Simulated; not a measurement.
**Structure search for ZrIn2Te2**

Theory: DFT PBE, scalar-relativistic, plane waves, PAW. All cells share a 420 eV cutoff and Γ-centred k meshes spaced at most about 0.3 Å⁻¹ (about 0.25 or finer for metals, 2π included). No spin polarisation.

The zero of energy is the elements' standard structures at the same level; no fitted shifts are applied.

These are static total energies at zero pressure. Larger cells and other orderings weren't all tried, so the list isn't exhaustive. The k mesh leaves some 4 meV/atom of noise in the energy of each metallic cell. These runs have no spin–orbit coupling, which can matter for Te. The reference form of Te is held partly by dispersion forces, which this level lacks.

Invented guesses were relaxed alike, and ends that match in structure were merged. ΔE counts from the first row. Coordination counts Te atoms around In and Zr (those within 1.25 times the shortest such distance or 1.15 times the sum of covalent radii, 1.27 where that leaves under three; the shortest distance is added where it exceeds 1.18 times the sum of covalent radii). The ends were matched against large subsets of the Crystallography Open Database and the Materials Project, so a missing match doesn't prove that a structure is unreported.

| # | reached from | type and space group | atoms | Å³/atom | coordination | ΔE (meV/atom) | gap on mesh (eV) | in databases |
| --- | --- | --- | --- | --- | --- | --- | --- | --- |
| 1 | NaSn2As2 type (R-3m) | R-3m (No. 166) | 5 | 29.9 | Zr 6, In 3 from 3.5 Å | 0 | 0.00 | no match |
| 2 | random cell | R-3m (No. 166) | 5 | 30.1 | Zr 6, In 3 from 3.4 Å | 14 | 0.00 | no match |
| 3 | a cell proposed by chemical analogy | P-3m1 (No. 164) | 5 | 30.1 | Zr 6, In 3 from 3.5 Å | 29 | 0.00 | no match |
| 4 | a cell proposed by chemical analogy | P-3m1 (No. 164) | 5 | 31.3 | Zr 6, In 3 from 3.4 Å | 33 | 0.00 | no match |
| 5 | CaGa2P2 type (P6_3/mmc) | P6_3/mmc (No. 194) | 10 | 30.9 | Zr 6, In 3 from 3.4 Å | 43 | 0.00 | no match |
| 6 | a cell proposed by chemical analogy | P-6m2 (No. 187) | 5 | 30.8 | Zr 6, In 3 from 3.4 Å | 47 | 0.00 | no match |

The lowest: Space group R-3m (No. 166), trigonal, a = 3.865 Å, c = 34.639 Å. Zr has 6 Te at 2.91 Å; In is surrounded by 3 In at 3.27 Å, 3 Te at 3.51 Å and 6 In at 3.86 Å; Te has 3 Zr at 2.91 Å and 3 In at 3.51 Å. Its energy over the elements is −0.46 eV/atom. It lies below the elements, which doesn't yet make it stable against other compounds or structures. An observed structure of this formula, if there is one, may be missing.

```yaml
crystal:
  lattice:
    - [1.93234, 1.11564, 11.54631]
    - [-1.93234, 1.11564, 11.54631]
    - [0.00000, -2.23128, 11.54631]
  atoms:
    - { symbol: Zr, position: [0.00000, 0.00000, 0.00000] }
    - { symbol: In, position: [0.20121, 0.20121, 0.20121] }
    - { symbol: In, position: [0.79879, 0.79879, 0.79879] }
    - { symbol: Te, position: [0.38733, 0.38733, 0.38733] }
    - { symbol: Te, position: [0.61267, 0.61267, 0.61267] }
```

The second: Space group R-3m (No. 166), trigonal, a = 3.934 Å, c = 33.726 Å. Around Zr lie 6 Te at 2.92 Å; In has 3 In at 3.36 Å and 3 Te at 3.41 Å; Te is surrounded by 3 Zr at 2.92 Å and 3 In at 3.41 Å. Counting Te atoms around In and Zr, the first has Zr 6, In 3 from 3.5 Å and the second has Zr 6, In 3 from 3.4 Å. Cells relaxed within their symmetry can be saddle points. Some types were kept out of the candidates beforehand, so the set may lack a known form.
